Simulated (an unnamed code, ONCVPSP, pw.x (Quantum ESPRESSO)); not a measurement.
## phosphorus (P): does the ONCV potential hold in the solid?

P, optimised norm-conserving Vanderbilt (ONCV), made with ONCVPSP 4.0.1.1 (patched build) (LDA (Perdew-Wang 92), scalar-relativistic). Core [Ne], reference 3s2 3p2.5 (charge +0.5). Waves: 3s: rc 1.65 bohr, ncon 4, nbas 8, qcut 4.3 1/bohr, 1 projector; 3p: rc 1.90 bohr, ncon 4, nbas 7, qcut 3.7 1/bohr, 2 projectors, debl 3.3 Ha. Local part: polynomial inside 1.65 bohr (lpopt 5, dvloc0 0 Ha). Core correction: Teter function fitted to the true core (icmod 2), fcfact 0.2.

Atomic tests: cutoffs needed: 9.8 Ha and 51 Ha (the cutoffs (Ha) at which the residual kinetic energy of the hardest occupied pseudo-wave falls to 1 and 0.1 mHa per electron); ghost test: no bound ghost flagged; no localised positive-energy state flagged; largest excitation error: +16 meV (all-electron minus pseudo) for 3s2 3p1, out of 4 test configurations.

Crystal test: bcc P in pw.x 7.5, no spin, 15³ k-points, Fermi–Dirac smearing 0.01 Ry, cutoffs 120/480 Ry. The reference is all-electron LAPW (unnamed code) with the same functional, mesh and smearing; V0 and B0 come from Birch–Murnaghan fits to the pressures at five volumes. Errors are pseudo minus all-electron; Δ is the rms difference of the E(V) curves that follow from these fits, minima aligned, over ±6 % about the mean V0. Mesh and smearing are coarse, so the numbers serve the comparison and aren't converged zero-temperature values; the lattice is a test structure that the element need not adopt.

All-electron: a0 = 3.005 Å (V0 = 13.57 Å³/atom), B0 = 108.8 GPa.

**Question.** How far does the potential miss the all-electron equation of state?

**Answer.** mean pressure error (GPa): +7.72. The pressure does not cross zero within the volumes sampled, so no fit is given. This is a poor potential for the solid.

```json
{"V (Å³/atom)": "12.952", "P all-electron (GPa)": "5.54", "P pseudo (GPa)": "14.71"}
{"V (Å³/atom)": "13.293", "P all-electron (GPa)": "2.33", "P pseudo (GPa)": "10.71"}
{"V (Å³/atom)": "13.634", "P all-electron (GPa)": "-0.50", "P pseudo (GPa)": "7.15"}
{"V (Å³/atom)": "13.975", "P all-electron (GPa)": "-3.02", "P pseudo (GPa)": "3.98"}
{"V (Å³/atom)": "14.316", "P all-electron (GPa)": "-5.26", "P pseudo (GPa)": "1.14"}
```

**Question.** At the middle volume, how do free energy and pressure move when the wave cutoff is lowered (ecutrho kept at four times it)?

**Answer.**

```json
{"cutoff (Ry)": "54", "shift of F (meV/atom)": "+16.4", "shift of P (GPa)": "-0.03"}
{"cutoff (Ry)": "72", "shift of F (meV/atom)": "+7.6", "shift of P (GPa)": "-0.02"}
{"cutoff (Ry)": "96", "shift of F (meV/atom)": "+5.2", "shift of P (GPa)": "-0.00"}
```

Input at the middle volume:

```
&control
  calculation='scf', prefix='x', pseudo_dir='./', outdir='./tmp', tstress=.true., disk_io='low'
/
&system
  ibrav=0, nat=1, ntyp=1, ecutwfc=120, ecutrho=480, nbnd=9,
  occupations='smearing', smearing='fd', degauss=0.01
/
&electrons
  conv_thr=1e-09, mixing_beta=0.4, electron_maxstep=70
/
ATOMIC_SPECIES
P 1.0 P.UPF
CELL_PARAMETERS angstrom
  -1.50494663 1.50494663 1.50494663
  1.50494663 -1.50494663 1.50494663
  1.50494663 1.50494663 -1.50494663
ATOMIC_POSITIONS crystal
P 0.0000 0.0000 0.0000
K_POINTS automatic
15 15 15 0 0 0
```

```bash
pw.x < P.scf.in > P.scf.out
```

Lines of the output:

```
Message from routine setup:
     using ibrav=0 with symmetry is DISCOURAGED, use correct ibrav instead
     lattice parameter (alat)  =       4.9258  a.u.
     unit-cell volume          =      92.0068 (a.u.)^3
     number of electrons       =         5.00
     number of Kohn-Sham states=            9
     kinetic-energy cutoff     =     120.0000  Ry
     charge density cutoff     =     480.0000  Ry
     scf convergence threshold =      1.0E-09
     Exchange-correlation= SLA  PW   NOGX NOGC
     number of k points=   120  Fermi-Dirac smearing, width (Ry)=  0.0100
     iteration #  1     ecut=   120.00 Ry     beta= 0.40
     total energy              =     -14.85972308 Ry
     estimated scf accuracy    <       0.01468939 Ry
     iteration #  2     ecut=   120.00 Ry     beta= 0.40
     total energy              =     -14.85818557 Ry
     estimated scf accuracy    <       0.00359290 Ry
     iteration #  3     ecut=   120.00 Ry     beta= 0.40
     total energy              =     -14.85855987 Ry
     estimated scf accuracy    <       0.00001382 Ry
     iteration #  4     ecut=   120.00 Ry     beta= 0.40
     total energy              =     -14.85856128 Ry
     estimated scf accuracy    <       0.00000004 Ry
     iteration #  5     ecut=   120.00 Ry     beta= 0.40
     total energy              =     -14.85856130 Ry
     estimated scf accuracy    <          1.3E-09 Ry
     iteration #  6     ecut=   120.00 Ry     beta= 0.40
     the Fermi energy is    11.9313 ev
!    total energy              =     -14.85856130 Ry
     estimated scf accuracy    <          9.9E-11 Ry
     smearing contrib. (-TS)   =      -0.00205953 Ry
     The total energy is F=E-TS. E is the sum of the following terms:
     one-electron contribution =       6.21036397 Ry
     hartree contribution      =       0.19460546 Ry
     xc contribution           =      -5.26589228 Ry
     ewald contribution        =     -15.99557891 Ry
     convergence has been achieved in   6 iterations
          total   stress  (Ry/bohr**3)                   (kbar)     P=       71.53
```

The run at the middle volume (120 k-points, 6 iterations) took about 40 s on one core of a shared host (Neoverse-N1, 64 threads, 124 GiB, load 60).
